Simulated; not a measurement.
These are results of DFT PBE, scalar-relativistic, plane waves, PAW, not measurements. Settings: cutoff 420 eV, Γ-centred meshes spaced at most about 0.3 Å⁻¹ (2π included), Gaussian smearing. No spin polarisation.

All energies are static (0 K, no zero-point motion).

Two forms of LiSnF3 were relaxed alike.

1.

```yaml
crystal:
  lattice:
    - [3.89299, 0.00000, 0.00000]
    - [0.00000, 3.89299, 0.00000]
    - [0.00000, 0.00000, 3.89299]
  atoms:
    - { symbol: Li, position: [0.00000, 0.00000, 0.00000] }
    - { symbol: Sn, position: [0.50000, 0.50000, 0.50000] }
    - { symbol: F, position: [0.50000, 0.00000, 0.00000] }
    - { symbol: F, position: [0.00000, 0.50000, 0.00000] }
    - { symbol: F, position: [0.00000, 0.00000, 0.50000] }
```

2.

```yaml
crystal:
  lattice:
    - [4.67501, 0.00000, 0.00000]
    - [0.00000, 4.67501, 0.00000]
    - [0.00000, 0.00000, 4.67501]
  atoms:
    - { symbol: Li, position: [0.50000, 0.50000, 0.50000] }
    - { symbol: Sn, position: [0.00000, 0.00000, 0.00000] }
    - { symbol: F, position: [0.00000, 0.00000, 0.50000] }
    - { symbol: F, position: [0.00000, 0.50000, 0.00000] }
    - { symbol: F, position: [0.50000, 0.00000, 0.00000] }
```

Problem. Which placement of the atoms is lower in energy, and by how much?

Solution. Cell 1 is lower, by 0.35 eV/atom. The two share one framework of sites and differ in which element sits where. Cell 1 has the cubic perovskite type, space group Pm-3m (No. 221), 11.8 Å³/atom and a gap of 3.01 eV on its mesh; cell 2 has the cubic perovskite type, space group Pm-3m (No. 221), 20.4 Å³/atom and a gap of 0.92 eV. Counting F atoms around Li and Sn (those within 1.25 times the shortest such distance or 1.15 times the sum of covalent radii; the shortest distance is added where it is long for a bond), cell 1 has Li 6, Sn 12 from 2.8 Å and cell 2 has Li 12 from 3.3 Å, Sn 6 from 2.3 Å. The denser one is the lower, and pressure would at first widen the difference. Both come from invented guesses. Shaken at random and relaxed again, cell 1 falls into a cell with space group R3m (No. 160), 116 meV/atom lower and the lowest form computed, so it is a saddle point or a shallow minimum.

Kohn–Sham gaps at this level usually fall short of measured ones. Cells without such a test can be saddle points.
